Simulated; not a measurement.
Recipe of this trial structure of Si3C2: random cell by space group and Wyckoff sites (P-62m, No. 189). Its size is a rough estimate.

```cif
data_structure
_symmetry_space_group_name_H-M 'P-62m'
_symmetry_Int_Tables_number 189
_cell_length_a 4.1452
_cell_length_b 4.1452
_cell_length_c 5.6701
_cell_angle_alpha 90.000
_cell_angle_beta 90.000
_cell_angle_gamma 120.000
_cell_volume 84.37
loop_
_atom_site_label
_atom_site_type_symbol
_atom_site_symmetry_multiplicity
_atom_site_Wyckoff_symbol
_atom_site_fract_x
_atom_site_fract_y
_atom_site_fract_z
_atom_site_occupancy
Si1 Si 3 f 0.22739 0.00000 0.00000 1
C1 C 2 d 0.33333 0.66667 0.50000 1
```

These are results of DFT PBE, scalar-relativistic, plane waves, PAW, not measurements. Cutoff 420 eV, Gaussian smearing, Γ-centred meshes. Cell and atoms relax first on a coarse mesh and then on a finer one. In between, the cell is made exact in the group found at 0.06 Å. In metals the finer mesh still leaves noise of several meV/atom or more. The steps can't lower the symmetry of their start. No spin polarisation in the relaxation; trial moments died out in a coarse test.

A guess keeps its type if space group and coordination stay and the shape of the cell changes little (axis ratios within about 15 %, angles within 6°); the volume may change.

Question: Does it keep its structure type, or change into something else?

Answer: It doesn't keep its type. The symmetry stays P-62m (No. 189). The volume per atom shrinks by 35.4 %, from 16.9 to 10.9 Å³. The shortest distance goes from 1.63 Å (Si–Si) to 2.06 Å (Si–C). The ratio c/a of the conventional cell changes by a factor of 0.42. Counting neighbours within 15 % of an atom's shortest distance, the start has C 3, Si 2 and the end C 6, Si 4. In detail, at the end Si has 4 C at 2.06 Å; around C lie 6 Si at 2.06 Å.

```
CELL_PARAMETERS angstrom
4.77217 0.00000 0.00000
-2.38608 4.13282 0.00000
0.00000 0.00000 2.76329
ATOMIC_POSITIONS crystal
Si 0.35981 0.00000 0.00000
Si 0.00000 0.35981 0.00000
Si 0.64019 0.64019 0.00000
C 0.33333 0.66667 0.50000
C 0.66667 0.33333 0.50000
```

Energies over the elements count from the elements' standard structures at the same level, with no fitted energy shifts.

Question: At what energy does it end?

Answer: +0.97 eV/atom. A positive value: parting into the elements would lower its energy.

The last run used a 12×12×14 mesh (in the run's order of axes) for its 5-atom cell and Gaussian smearing of 0.10 eV. The reference form of C is held partly by dispersion forces, which this level lacks. A structure relaxed within its symmetry needn't be a true minimum. Another cell of Si3C2 relaxed alike, in P-3m1, lies 0.39 eV/atom lower, so this cell isn't the stable form at this level.

Wall-clock times with 5 atoms in the input, where recorded: PBE single point (3 runs), 4.3 to 21 s each; PBE cell relaxation (4 runs), 24 s to 2.6 min each. They ran on one thread of Arm Neoverse N1. Launch command: `dft run input.yaml --threads 1 --pin off --max-ram 2560MiB --backend cpu --events-out ev --progress --plain --runs-dir out`. The times give a sense of scale, and aren't a controlled comparison. The hosts were shared, and the program was a development build.
